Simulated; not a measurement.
**Two self-consistent states of CrClO**

An SCF can end in more than one state. Here CrClO, a known structure type filled with other elements, at an estimated volume, is run from each state found earlier: which lies lowest, and what else changes?

Program: an electronic-structure code. Level of theory: DFT, PBE, with U = 6.46 eV and J = 0.45 eV on Cr d, plane waves, PAW. These are calculated values, not measurements.

## Step 1: Geometry

It takes space group Pmmn (No. 59, orthorhombic). The conventional cell has a = 3.087 Å, b = 3.690 Å, c = 7.985 Å, α = 90.00°, β = 90.00°, γ = 90.00°. Around Cr (site symmetry mm2) lie 4 O at 1.89 to 1.92 Å and 2 Cl at 2.33 Å. O (site symmetry mm2) is surrounded by 4 Cr at 1.89 to 1.92 Å. Cl (site symmetry mm2) has 2 Cr at 2.33 Å as nearest neighbours.

Its coordinates follow in the input file.

The states: A, Cr1 up, Cr2 up, Cr3 up, Cr4 down (collinear spin); B, Cr1 up, Cr2 up, Cr3 up, Cr4 up (collinear spin). Each run reads its own saved solution as saved_state.

## Step 2: State A: the run

Input file input.yaml:

```yaml
crystal:
  lattice:
    - [3.68983545, 0.0, 7.98525133]
    - [0.0, 3.08712108, 0.0]
    - [3.68983545, 0.0, -7.98525133]
  atoms:
    - { symbol: Cr, position: [0.176, 0.25, 0.074], spin: 3.0 }
    - { symbol: Cr, position: [0.676, 0.25, 0.574], spin: 3.0 }
    - { symbol: Cr, position: [0.324, 0.75, 0.426], spin: 3.0 }
    - { symbol: Cr, position: [0.824, 0.75, 0.926], spin: -3.0 }
    - { symbol: O, position: [0.1075, 0.75, 0.1425], spin: 0.0 }
    - { symbol: O, position: [0.6075, 0.75, 0.6425], spin: 0.0 }
    - { symbol: O, position: [0.3925, 0.25, 0.3575], spin: 0.0 }
    - { symbol: O, position: [0.8925, 0.25, 0.8575], spin: 0.0 }
    - { symbol: Cl, position: [0.285, 0.75, 0.965], spin: 0.0 }
    - { symbol: Cl, position: [0.785, 0.75, 0.465], spin: 0.0 }
    - { symbol: Cl, position: [0.215, 0.25, 0.535], spin: 0.0 }
    - { symbol: Cl, position: [0.715, 0.25, 0.035], spin: 0.0 }
kpoints:
  mp_grid: { grid: [3, 6, 3], shift: [0, 0, 0] }
magnetization:
  spin_polarized: true
scf:
  occupations: { method: fermi_dirac, width: 0.0186 }
  lower_state_search: "off"
  max_iter: 200
hamiltonian:
  pseudopotentials: { kind: paw }
  xc: pbe
  hubbard:
    projectors: all-electron-ortho-atomic
    sites: [{ species: Cr, l: d, u: 6.46, j: 0.45 }]
basis:
  ecutwfc: 420
  fft_grid_basis: typed
output:
  forces: true
  stress: true
  eigenvalues: true
  bader: true
  populations: true
  elf: true
  write_potential: true
  volumetric_format: npy
  dos:
    e_range: [-12, 8]
    de: 0.05
    projected: { site_lists: { Cl: [Cl], Cr: [Cr], O: [O] } }
checkpoint:
  read: saved_state
```

## Step 4: State B: the run

Input file input.yaml:

```yaml
crystal:
  lattice:
    - [3.68983545, 0.0, 7.98525133]
    - [0.0, 3.08712108, 0.0]
    - [3.68983545, 0.0, -7.98525133]
  atoms:
    - { symbol: Cr, position: [0.176, 0.25, 0.074] }
    - { symbol: Cr, position: [0.676, 0.25, 0.574] }
    - { symbol: Cr, position: [0.324, 0.75, 0.426] }
    - { symbol: Cr, position: [0.824, 0.75, 0.926] }
    - { symbol: O, position: [0.1075, 0.75, 0.1425] }
    - { symbol: O, position: [0.6075, 0.75, 0.6425] }
    - { symbol: O, position: [0.3925, 0.25, 0.3575] }
    - { symbol: O, position: [0.8925, 0.25, 0.8575] }
    - { symbol: Cl, position: [0.285, 0.75, 0.965] }
    - { symbol: Cl, position: [0.785, 0.75, 0.465] }
    - { symbol: Cl, position: [0.215, 0.25, 0.535] }
    - { symbol: Cl, position: [0.715, 0.25, 0.035] }
kpoints:
  mp_grid: { grid: [3, 6, 3], shift: [0, 0, 0] }
  band_path:
    path:
      - [0.0, 0.0, 0.0]
      - [0.0, -0.5, 0.0]
      - [0.5, -0.5, 0.5]
      - [0.5, 0.0, 0.5]
      - [0.0, 0.0, 0.0]
      - [0.5, 0.0, -0.5]
      - [0.5, -0.5, -0.5]
      - [1.0, -0.5, 0.0]
      - [1.0, 0.0, 0.0]
      - [0.5, 0.0, -0.5]
      - [0.0, -0.5, 0.0]
    npoints: 6
magnetization:
  spin_polarized: true
scf:
  occupations: { method: fermi_dirac, width: 0.0186 }
  lower_state_search: "off"
  max_iter: 200
hamiltonian:
  pseudopotentials: { kind: paw }
  xc: pbe
  hubbard:
    projectors: all-electron-ortho-atomic
    sites: [{ species: Cr, l: d, u: 6.46, j: 0.45 }]
basis:
  ecutwfc: 420
  fft_grid_basis: typed
output:
  forces: true
  stress: true
  eigenvalues: true
  bader: true
  populations: true
  elf: true
  write_potential: true
  volumetric_format: npy
  dos:
    e_range: [-12, 8]
    de: 0.05
    projected: { site_lists: { Cl: [Cl], Cr: [Cr], O: [O] } }
checkpoint:
  read: saved_state
```

(Steps that only read results are left out.)

Q: Predict the outcome of this session. Wanted: for each run, free energy; largest site moment; size of the net moment; gap; pressure; largest force.

The runs gave:

| state | free energy (meV/atom) | largest site moment (μB) | size of the net moment (μB/cell) | gap (eV) | pressure (GPa) | largest force (eV/Å) | SCF cycles |
| --- | --- | --- | --- | --- | --- | --- | --- |
| A | 5.8 | 2.36 | 6.00 | 2.76 | 22.1 | 2.91 | 10 |
| B | 0.0 | 2.38 | 12.00 | 2.36 | 22.2 | 2.90 | 9 |

State B lies lowest, 5.8 meV per atom under state A. The atoms are far from rest (forces to 2.9 eV/Å), so order and character hold for this geometry alone. Gaps that take in a band path and gaps read on the mesh alone aren't sampled alike. Every run converged, so convergence alone does not show that a state is the lowest.

Of two timed runs behind this (inputs of 12 atoms), the shorter needed 71 s of wall time and the longer 80 s, on 2 threads (processor not recorded). The program was a development build.
